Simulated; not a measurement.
# What a trial cell of Cs3Ga relaxes into

Method: DFT PBE, scalar-relativistic, plane waves, PAW. Cutoff 420 eV, Γ-centred k mesh, Gaussian smearing, no spin polarisation in the final step.

Cs3Ga was placed on the anti-AlF3 structure type (R-3c, No. 167), with Ga in place of Al, Cs in place of F, at a guessed volume.

```
CELL_PARAMETERS angstrom
3.86507 2.23150 6.50446
-3.86507 2.23150 6.50446
0.00000 -4.46299 6.50446
ATOMIC_POSITIONS crystal
Cs 0.17750 0.32250 0.75000
Cs 0.75000 0.17750 0.32250
Cs 0.32250 0.75000 0.17750
Cs 0.82250 0.67750 0.25000
Cs 0.25000 0.82250 0.67750
Cs 0.67750 0.25000 0.82250
Ga 0.50000 0.50000 0.50000
Ga 0.00000 0.00000 0.00000
```

Cell and atoms relax at zero pressure; the relaxation can't lower the symmetry of the start. After a coarse first stage the cell is made exact in the group found at 0.06 Å.

The zero of energy is the elements' standard structures at the same level; no fitted shifts are applied.

Describe the relaxed structure.

It keeps R-3c (No. 167). The result has the AlF3 structure. Conventional cell: a = 9.299 Å, c = 26.776 Å. Cs is coordinated by 2 Ga at 3.77 Å; Ga has 6 Cs at 3.77 Å.

```
Cs Ga
1.0
     4.64973    2.68452    8.92535
    -4.64973    2.68452    8.92535
     0.00000   -5.36904    8.92535
Cs Ga
6 2
Direct
  0.09792 0.40208 0.75000
  0.75000 0.09792 0.40208
  0.40208 0.75000 0.09792
  0.90208 0.59792 0.25000
  0.25000 0.90208 0.59792
  0.59792 0.25000 0.90208
  0.50000 0.50000 0.50000
  0.00000 0.00000 0.00000
```

What are its volume, energy, density and gap?

The volume per atom is 83.56 Å³. The density is 2.33 g/cm³. The energy over the elements is 0.15 eV/atom. The gap on the 6×6×6 mesh is 0 eV (a metal).

The final run used a 6×6×6 mesh on its 8-atom cell and 0.10 eV smearing. The k mesh leaves about 4 meV/atom of noise in metals. A structure relaxed within its symmetry needn't be a true minimum. The steps took of the order of 13 core-minutes in all.